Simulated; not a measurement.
## Course of a relaxation: Sr2SnO3

The guess for Sr2SnO3 was made by a generator: random cell by space group and Wyckoff sites (P4mm, No. 99). The dimensions are guesses.

```
CELL_PARAMETERS angstrom
5.64157 0.00000 0.00000
0.00000 5.64157 0.00000
0.00000 0.00000 4.12620
ATOMIC_POSITIONS crystal
Sr 0.50000 0.00000 0.54108
Sr 0.00000 0.50000 0.54108
Sn 0.50000 0.50000 0.62594
O 0.50000 0.00000 0.05180
O 0.00000 0.50000 0.05180
O 0.00000 0.00000 0.47137
```

Theory: DFT PBE, scalar-relativistic, plane waves, PAW. Cutoff 420 eV, Gaussian smearing, Γ-centred meshes. Cell and atoms relax first on a coarse mesh and then on a finer one. In between, the cell is made exact in the group found at 0.06 Å. In metals the finer mesh still leaves noise of several meV/atom or more. The steps can't lower the symmetry of their start. No spin polarisation.

Steps on the 4×4×4 mesh (6 atoms, 19 steps). The free energy counts from the last step; some steps are skipped; the plane-wave basis is renewed at times, which shifts energy and pressure.

| step | ΔF (meV/atom) | V (Å³/atom) | P (GPa) | largest force component (eV/Å) |
| --- | --- | --- | --- | --- |
| 1 | 1274.5 | 21.89 | 11.96 | 1.611 |
| 3 | 934.2 | 24.71 | 2.59 | 2.490 |
| 5 | 652.7 | 25.44 | -0.92 | 2.870 |
| 7 | 326.1 | 24.60 | -4.41 | 1.108 |
| 9 | 67.4 | 20.91 | -3.07 | 0.061 |
| 11 | 27.9 | 19.22 | 0.00 | 0.071 |
| 13 | 27.6 | 19.29 | -0.11 | 0.017 |
| 15 | 27.5 | 19.25 | 0.04 | 0.033 |
| 17 | 0.9 | 19.38 | 0.46 | 0.033 |
| 19 | 0.0 | 19.50 | 0.06 | 0.018 |

The relaxed structure, after a last relaxation on the converged mesh:

```cif
data_structure
_symmetry_space_group_name_H-M 'P 1'
_symmetry_Int_Tables_number 1
_cell_length_a 4.7902
_cell_length_b 4.7902
_cell_length_c 5.1024
_cell_angle_alpha 90.000
_cell_angle_beta 90.000
_cell_angle_gamma 90.000
_cell_volume 117.08
loop_
_atom_site_label
_atom_site_type_symbol
_atom_site_fract_x
_atom_site_fract_y
_atom_site_fract_z
_atom_site_occupancy
Sr1 Sr 0.50000 0.00000 0.46020 1
Sr2 Sr 0.00000 0.50000 0.46020 1
Sn1 Sn 0.50000 0.50000 0.93023 1
O1 O 0.50000 0.00000 0.97853 1
O2 O 0.00000 0.50000 0.97853 1
O3 O 0.00000 0.00000 0.47539 1
```

The symmetry stays P4mm (No. 99). The volume per atom shrinks by 10.8 %, from 21.9 to 19.5 Å³. The shortest distance goes from 2.02 Å (Sr–O) to 2.40 Å (Sr–O). The ratio c/a of the conventional cell changes by a factor of 1.46. The energy falls by about 1.3 eV/atom (the start's value is from the coarse mesh). The end is written in a standard setting, so origin, axes and order of atoms can differ from the start's. Around Sr lie 3 O at 2.40–2.46 Å, 1 O at 2.64 Å, 4 Sr at 3.39 Å, 2 Sn at 3.39 Å and 2 Sn at 3.61 Å; around Sn lie 4 O at 2.41 Å, 4 Sr at 3.39 Å and 4 Sr at 3.61 Å; O on a site of symmetry 2mm is surrounded by 2 Sn at 2.41 Å, 1 Sr at 2.46 Å and 1 Sr at 2.64 Å; 1 more site not described.

| Property | Result |
| --- | --- |
| Volume per atom | 19.51 Å³ |
| Density | 4.85 g/cm³ |
| Energy over the elements | −1.39 eV/atom |
| Gap on the 8×8×8 mesh of the 6-atom cell | 0 eV (a metal) |

The zero of energy is the elements' standard structures at the same level (O₂ as a molecule); no fitted shifts are applied. The references include grey tin.

The last run used Gaussian smearing of 0.10 eV. A structure relaxed within its symmetry needn't be a true minimum. In all, the 3 runs took 3.8 min on 1 thread of Intel(R) Xeon(R) 6975P-C (Granite Rapids), with other jobs on the host. Another cell of Sr2SnO3 relaxed alike, in P6/mmm, lies 68 meV/atom lower, so this cell isn't the stable form at this level.
